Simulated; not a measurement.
The calculation used DFT PBE, scalar-relativistic, plane waves, PAW. All cells share a 420 eV cutoff and Γ-centred k meshes spaced at most about 0.3 Å⁻¹ (about 0.25 or finer for metals, 2π included). No spin polarisation.

Each guess is relaxed in cell and atoms at zero pressure, on a coarse mesh first where it starts far from rest and then on a converged one. The steps can't lower the symmetry of the start, but it can rise. Energies are static (0 K, no zero-point motion).

Two unrelaxed guesses for Cs4Zn:

A.

```cif
data_structure
_symmetry_space_group_name_H-M 'I422'
_symmetry_Int_Tables_number 97
_cell_length_a 6.2023
_cell_length_b 6.2023
_cell_length_c 6.8939
_cell_angle_alpha 90.000
_cell_angle_beta 90.000
_cell_angle_gamma 90.000
_cell_volume 265.20
loop_
_atom_site_label
_atom_site_type_symbol
_atom_site_symmetry_multiplicity
_atom_site_Wyckoff_symbol
_atom_site_fract_x
_atom_site_fract_y
_atom_site_fract_z
_atom_site_occupancy
Cs1 Cs 8 j 0.68183 0.18183 0.25000 1
Zn1 Zn 2 b 0.00000 0.00000 0.50000 1
```

B.

```cif
data_structure
_symmetry_space_group_name_H-M 'Pm-3m'
_symmetry_Int_Tables_number 221
_cell_length_a 5.1171
_cell_length_b 5.1171
_cell_length_c 5.1171
_cell_angle_alpha 90.000
_cell_angle_beta 90.000
_cell_angle_gamma 90.000
_cell_volume 133.99
loop_
_atom_site_label
_atom_site_type_symbol
_atom_site_symmetry_multiplicity
_atom_site_Wyckoff_symbol
_atom_site_fract_x
_atom_site_fract_y
_atom_site_fract_z
_atom_site_occupancy
Cs1 Cs 3 d 0.50000 0.00000 0.00000 1
Cs2 Cs 1 b 0.50000 0.50000 0.50000 1
Zn1 Zn 1 a 0.00000 0.00000 0.00000 1
```

Question: Where do they end, and which end is lower?

Answer: B ends lower, by 19 meV/atom. A: I422 at 26.5 Å³/atom → I422 at 86.3 Å³/atom; B: Pm-3m at 26.8 Å³/atom → Pm-3m at 91.3 Å³/atom. Counting all near atoms (those within 1.25 times the shortest distance at each site; a plus sign parts nearer from farther groups; a slash parts the counts of unlike sites), the end of A has Cs 2+7, Zn 8 and the end of B has Cs 2/12+8, Zn 6. End of A. Conventional cell: a = 9.714 Å, c = 9.144 Å. Around Cs lie 2 Zn at 4.23 Å and 7 Cs at 4.92–5.04 Å; Zn is surrounded by 8 Cs at 4.23 Å. End of B. Conventional cell: a = 7.699 Å. Cs on a site of symmetry 4/mmm has 2 Zn at 3.85 Å and 12 Cs at 5.44 Å; Cs on a site of symmetry m-3m has 12 Cs at 5.44 Å; around Zn lie 6 Cs at 3.85 Å.

Cells without such a test can be saddle points. Shaken at random and relaxed again, the end of A came back. Even the lowest of the cells shown lies +0.08 eV/atom against the elements. For metals, differences of a few meV/atom aren't resolved. Some candidate types were left out of the draw beforehand, so a known form may be missing.
